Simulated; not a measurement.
input.yaml

```yaml
crystal:
  lattice:
    - [0.0, 2.252776363, 2.252776363]
    - [2.252776363, 0.0, 2.252776363]
    - [2.252776363, 2.252776363, 0.0]
  atoms:
    - { symbol: Zr, position: [0.0, 0.0, 0.0] }
hamiltonian:
  xc: rpbe
  pseudopotentials:
    kind: paw
    paw:
      Zr: "pseudopotentials/Zr.paw"
basis:
  ecutwfc: 420
  fft_grid_basis: typed
kpoints:
  mp_grid: { grid: [13, 13, 13], shift: [0, 0, 0] }
magnetization:
  spin_polarized: false
scf:
  occupations: { method: fermi_dirac, width: 0.1 }
  lower_state_search: "off"
output:
  stress: true
```

and its output:

```
Engine: dft, aarch64-unknown-linux-gnu
Pseudopotentials: kind: paw
Pseudopotential: Zr, paw, valence charge 12, recommended cutoff 420 eV (normal) 
Functional definition: RPBE
  parameter kappa = 0.804
  parameter beta = 0.06672455060314922
  exchange = rpbe_x(kappa = kappa, mu = beta*pi^2/3)
  correlation = pbe_c(beta = beta)
Crystal: 1 atoms, lattice volume = 22.866 Å³
Basis set: ecut = 420 eV, 459 PW (Γ)
Bands: 10, of which v1, the nominal top of the filled ones, is band 6 counted from 1 (5 counted from 0)
Symmetry: 48 space group operations
Space group: Fm-3m (ITA 225), of the structure as read, at distance tolerance 2.8e-5 Å
k-points: 84 of 2197
Non-local potential: Zr, projectors of the file, l = 0: 3, l = 1: 2, l = 2: 2, l = 3: 2
PAW form: soft (Blöchl's): semilocal exchange-correlation on the pseudo side does not see the compensation charge
PAW frozen core: Zr, regenerated for the run's functional, and the local potential with it (the file was generated under x = pbe(κ = 0.804, μ = 0.2195149727645171), c = pbe(β = 0.06672455060314922))
PAW one-centre angular grid: Zr, 590 points (default); XC on 64 Gauss nodes
Initial density: superposition of atomic densities (neutral atoms: chi_scale 0, normalization atom), corrected by the library's trained network
Initial wavefunctions: pseudopotential atomic-orbital guess
Functional: x = rpbe, c = pbe(β = 0.06672455060314922)
SCF iter   1: F=—  HF=-4190.638102 eV  |F-HF|=—  |Δ(HF+E_count)|=         —  Δρ=2.95e-3  dr2=1.11e-3  ethr=1.77e-3  ⟨swp⟩=5.0  Hψ=4700  notcnv=0
SCF iter   2: F=—  HF=-4190.638054 eV  |F-HF|=—  |Δ(HF+E_count)|=   4.81e-5  Δρ=1.80e-3  dr2=4.89e-4  ethr=9.25e-6  ⟨swp⟩=1.7  Hψ=1614  notcnv=0
SCF iter   3: F=—  HF=-4190.638179 eV  |F-HF|=—  |Δ(HF+E_count)|=   1.26e-4  Δρ=2.01e-4  dr2=3.94e-6  ethr=4.07e-6  ⟨swp⟩=2.0  Hψ=980  notcnv=0
SCF iter   4: F=—  HF=-4190.638182 eV  |F-HF|=—  |Δ(HF+E_count)|=   2.45e-6  Δρ=8.15e-5  dr2=5.09e-7  ethr=3.28e-8  ⟨swp⟩=1.5  Hψ=973  notcnv=0
iter 5 did not close the SCF: its close was put off for the readings that it lacked (scf_convergence_deferred on its scf_iter line)
SCF iter   5: F=-4190.638182 eV  HF=-4190.638182 eV  |F-HF|=2.61e-8  |Δ(HF+E_count)|=   4.99e-7  Δρ=1.53e-5  dr2=3.55e-8  ethr=4.24e-9  ⟨swp⟩=2.2  Hψ=1352  notcnv=0
SCF iter   6: F=-4190.638182 eV  HF=-4190.638182 eV  |F-HF|=5.66e-10  |Δ(HF+E_count)|=   1.48e-8  Δρ=4.24e-6  dr2=1.21e-9  ethr=2.96e-10  ⟨swp⟩=1.9  Hψ=2598  notcnv=0
SCF 1 converged in 6 iterations: F = -4190.638182 eV  dr2 = 1.21e-9
SCF converged after 6 iterations
Free energy (F): -4190.638182 eV
Harris-Foulkes:  -4190.638182 eV  (|F-HF|=5.66e-10)
Internal energy: -4190.587793 eV  (E = F + TS)
E sigma→0 (E₀):  -4190.612987 eV
Entropy (-TS):   -0.050390 eV (-50.390 meV/atom)
Fermi energy:    14.273700 eV
--- Per-component energies (eV) ---
  E_band       = -92.048266
  E_kinetic    = 333.273537
  E_local      = -617.571007  (includes V_loc(G=0)·N_el)
  E_nonlocal   = 79.810281
  E_hartree    = 191.594646
  E_xc         = -161.914103
  E_vxc        = -190.887292  (∫ρ·V_xc dr)
  E_paw        = -2960.679164  (= ΣΔE_a)
  E_vpaw       = -79.862951  (= ΣTr[D̂ρ^β])
  E_aug_tail   = 0.000025  (compensation charges beyond the density's cutoff)
  E_ewald      = -1055.024379
  E_core_change = -0.077627  (= ΣΔE_core)
  E_smearing   = -0.050390  (= −TS)
  E_closure    = -0.000000  (closes the sum)
  Σ components = -4190.638182   (vs F -4190.638182, Δ=0.00e0)
--- Stress (GPa, compression-positive) ---
        3.844783       0.000000      -0.000000
        0.000000       3.844783      -0.000000
       -0.000000      -0.000000       3.844783
  P = ⅓ Tr σ = 3.8448 GPa (38.448 kbar)
```

The RPBE equation of state behind this took 0.83 s (wall time) on 2 threads of Arm Neoverse V1. The host was shared, so the time is rough. The program was a development build.
